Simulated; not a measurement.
input.yaml

```yaml
crystal:
  lattice:
    - [4.4930064409, 0.0, 0.0]
    - [0.0, 4.4930064409, 0.0]
    - [0.0, 0.0, 4.4930064409]
  atoms:
    - { symbol: Ni, position: [1.0, 0.0, 1.0] }
    - { symbol: Ni, position: [0.5, 0.5, 0.5] }
    - { symbol: Ni, position: [0.25, 1.0, 0.5] }
    - { symbol: Ni, position: [0.75, 0.0, 0.5] }
    - { symbol: Ni, position: [0.5, 0.25, 0.0] }
    - { symbol: Ni, position: [0.5, 0.75, 0.0] }
    - { symbol: Ni, position: [0.0, 0.5, 0.25] }
    - { symbol: Ni, position: [0.0, 0.5, 0.75] }
hamiltonian:
  xc: revpbe
  pseudopotentials:
    kind: paw
    paw:
      Ni: "pseudopotentials/Ni.paw"
basis:
  ecutwfc: 420
  fft_grid_basis: typed
kpoints:
  mp_grid: { grid: [8, 8, 8], shift: [0, 0, 0] }
magnetization:
  spin_polarized: false
scf:
  occupations: { method: fermi_dirac, width: 0.1 }
```

and its output:

```
Engine: dft, aarch64-unknown-linux-gnu
Pseudopotentials: kind: paw
Pseudopotential: Ni, paw, valence charge 18, recommended cutoff 420 eV (normal) 
Functional definition: revPBE
  parameter kappa = 1.245
  parameter beta = 0.06672455060314922
  exchange = pbe_x(kappa = kappa, mu = beta*pi^2/3)
  correlation = pbe_c(beta = beta)
Crystal: 8 atoms, lattice volume = 90.701 Å³
Basis set: ecut = 420 eV, 1791 PW (Γ)
Bands: 87, of which v1, the nominal top of the filled ones, is band 72 counted from 1 (71 counted from 0)
Symmetry: 48 space group operations
Space group: Pm-3n (ITA 223), of the structure as read, at distance tolerance 4.5e-5 Å
k-points: 35 of 512
Non-local potential: Ni, projectors of the file, l = 0: 3, l = 1: 2, l = 2: 3, l = 3: 1
PAW form: soft (Blöchl's): semilocal exchange-correlation on the pseudo side does not see the compensation charge
PAW frozen core: Ni, regenerated for the run's functional, and the local potential with it (the file was generated under x = pbe(κ = 0.804, μ = 0.2195149727645171), c = pbe(β = 0.06672455060314922))
PAW one-centre angular grid: Ni, 590 points (default); XC on 64 Gauss nodes
Initial density: superposition of atomic densities (neutral atoms: chi_scale 0, normalization atom), corrected by the library's trained network
Initial wavefunctions: pseudopotential atomic-orbital guess
Functional: x = revpbe(κ = 1.245, μ = 0.2195149727645171), c = pbe(β = 0.06672455060314922)
SCF iter   1: F=—  HF=-46745.334761 eV  |F-HF|=—  |Δ(HF+E_count)|=         —  Δρ=1.69e-2  dr2=1.31e-1  ethr=1.77e-3  ⟨swp⟩=5.1  Hψ=9074  notcnv=0  defer=100
SCF iter   2: F=—  HF=-46745.320824 eV  |F-HF|=—  |Δ(HF+E_count)|=   1.39e-2  Δρ=4.48e-3  dr2=1.20e-2  ethr=9.09e-5  ⟨swp⟩=2.1  Hψ=5231  notcnv=0  defer=104
SCF iter   3: F=—  HF=-46745.320151 eV  |F-HF|=—  |Δ(HF+E_count)|=   6.73e-4  Δρ=1.44e-3  dr2=1.33e-3  ethr=8.36e-6  ⟨swp⟩=1.7  Hψ=2995  notcnv=0  defer=104
SCF iter   4: F=—  HF=-46745.320104 eV  |F-HF|=—  |Δ(HF+E_count)|=   4.72e-5  Δρ=2.51e-4  dr2=3.07e-5  ethr=9.25e-7  ⟨swp⟩=1.1  Hψ=3004  notcnv=0  defer=104
SCF iter   5: F=—  HF=-46745.320107 eV  |F-HF|=—  |Δ(HF+E_count)|=   3.07e-6  Δρ=1.28e-4  dr2=6.10e-6  ethr=2.13e-8  ⟨swp⟩=2.1  Hψ=4806  notcnv=0  defer=104
SCF iter   6: F=—  HF=-46745.320106 eV  |F-HF|=—  |Δ(HF+E_count)|=   8.01e-7  Δρ=3.03e-5  dr2=5.70e-7  ethr=4.24e-9  ⟨swp⟩=1.8  Hψ=3633  notcnv=0  defer=104
SCF iter   7: F=—  HF=-46745.320106 eV  |F-HF|=—  |Δ(HF+E_count)|=   1.40e-7  Δρ=1.94e-5  dr2=3.27e-7  ethr=6.94e-11  ⟨swp⟩=3.1  Hψ=8060  notcnv=0
SCF iter   8: F=-46745.320106 eV  HF=-46745.320106 eV  |F-HF|=4.95e-9  |Δ(HF+E_count)|=   1.31e-8  Δρ=4.48e-6  dr2=6.38e-9  ethr=6.94e-11  ⟨swp⟩=2.0  Hψ=6378  notcnv=0
SCF 1 converged in 8 iterations: F = -46745.320106 eV  dr2 = 6.38e-9
SCF converged after 8 iterations
Free energy (F): -46745.320106 eV
Harris-Foulkes:  -46745.320106 eV  (|F-HF|=4.95e-9)
Internal energy: -46744.632753 eV  (E = F + TS)
E sigma→0 (E₀):  -46744.976430 eV
Entropy (-TS):   -0.687353 eV (-85.919 meV/atom)
Fermi energy:    17.214026 eV
--- Per-component energies (eV) ---
  E_band       = -2373.951061
  E_kinetic    = 2254.365486
  E_local      = -28170.780048  (includes V_loc(G=0)·N_el)
  E_nonlocal   = 5096.388087
  E_hartree    = 11766.821533
  E_xc         = -674.973573
  E_vxc        = -869.388387  (∫ρ·V_xc dr)
  E_paw        = -13077.402147  (= ΣΔE_a)
  E_vpaw       = -4218.184858  (= ΣTr[D̂ρ^β])
  E_aug_tail   = 0.004121  (compensation charges beyond the density's cutoff)
  E_ewald      = -23938.804357
  E_core_change = -0.251855  (= ΣΔE_core)
  E_smearing   = -0.687353  (= −TS)
  E_closure    = 0.000000  (closes the sum)
  Σ components = -46745.320106   (vs F -46745.320106, Δ=0.00e0)
```

Command:

```sh
dft run input.yaml --threads 4 --pin off --max-ram 8192MiB --backend cpu --events-out ev --progress --plain --runs-dir out
```

On 4 threads of Arm Neoverse V2 (shared host) this took about 3.5 s of wall time and 12 s of CPU time, with 0.56 GiB at the peak.
